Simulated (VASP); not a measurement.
**BeSe in VASP 6.6.1, single-point calculation**

INCAR

```
ISMEAR = -1
PREC = Accurate
GGA = PE
SIGMA = 0.02
LASPH = .TRUE.
NSW = 0
ISIF = 2
IBRION = -1
ENCUT = 520
EDIFF = 1E-7
ALGO = Fast
NBANDS = 11
LCHARG = .FALSE.
LWAVE = .FALSE.
NELM = 120
LREAL = .FALSE.
```

KPOINTS

```
KPOINTS created by Atomic Simulation Environment
0
Gamma
8 8 8
0 0 0
```

POSCAR

```
Be Se
 1.0000000000000000
    -0.0000000000000000    2.5810353740689878    2.5810353740689878
     2.5810353740689878    0.0000000000000000    2.5810353740689878
     2.5810353740689878    2.5810353740689878    0.0000000000000000
 Be  Se
   1   1
Cartesian
  0.0000000000000000  0.0000000000000000  0.0000000000000000
  1.2905176870344939  1.2905176870344939  1.2905176870344939
```

The recommended PBE PAW datasets give the neutral cell 8 valence electrons.

Command

```
mpirun -np 1 vasp_std
```

How does this run end, and what does it give?

It converged. Results: gap between bands v and c on the k mesh 2.64 eV; least direct gap on the k mesh 4.29 eV; pressure 0.9 GPa. Band v is the last that the valence electrons fill when counted band by band, and c is the next.

OSZICAR

```
N       E                     dE             d eps       ncg     rms          rms(c)
DAV:   1     0.205828301539E+02    0.20583E+02   -0.35668E+03   638   0.604E+02
DAV:   2    -0.779501925202E+01   -0.28378E+02   -0.27029E+02   859   0.108E+02
DAV:   3    -0.896802478966E+01   -0.11730E+01   -0.11713E+01   829   0.220E+01
DAV:   4    -0.897271458051E+01   -0.46898E-02   -0.46892E-02   766   0.157E+00
DAV:   5    -0.897272871531E+01   -0.14135E-04   -0.14135E-04   789   0.904E-02    0.334E+00
RMM:   6    -0.888832515186E+01    0.84404E-01   -0.30784E-02   643   0.100E+00    0.209E+00
RMM:   7    -0.885674337196E+01    0.31582E-01   -0.69421E-02   731   0.153E+00    0.239E-01
RMM:   8    -0.885802008168E+01   -0.12767E-02   -0.38218E-03   697   0.498E-01    0.464E-02
RMM:   9    -0.885811314261E+01   -0.93061E-04   -0.38902E-04   772   0.154E-01    0.419E-02
RMM:  10    -0.885813316279E+01   -0.20020E-04   -0.61608E-05   735   0.626E-02    0.141E-02
RMM:  11    -0.885813121236E+01    0.19504E-05   -0.15495E-05   777   0.286E-02    0.343E-03
RMM:  12    -0.885813144380E+01   -0.23144E-06   -0.25482E-06   789   0.127E-02    0.107E-03
RMM:  13    -0.885813139824E+01    0.45563E-07   -0.37435E-07   722   0.479E-03
   1 F= -.88581314E+01 E0= -.88581314E+01  d E =-.133372E-10
```

On sound settings PBE gives a gap of 2.64 eV on its mesh and a pressure of 0.9 GPa for the intended cell.

Timing: the VASP run behind this (2 atoms in its input) took 11 s on one MPI rank of Intel Xeon Platinum 8488C. The host was shared, so the time is rough.
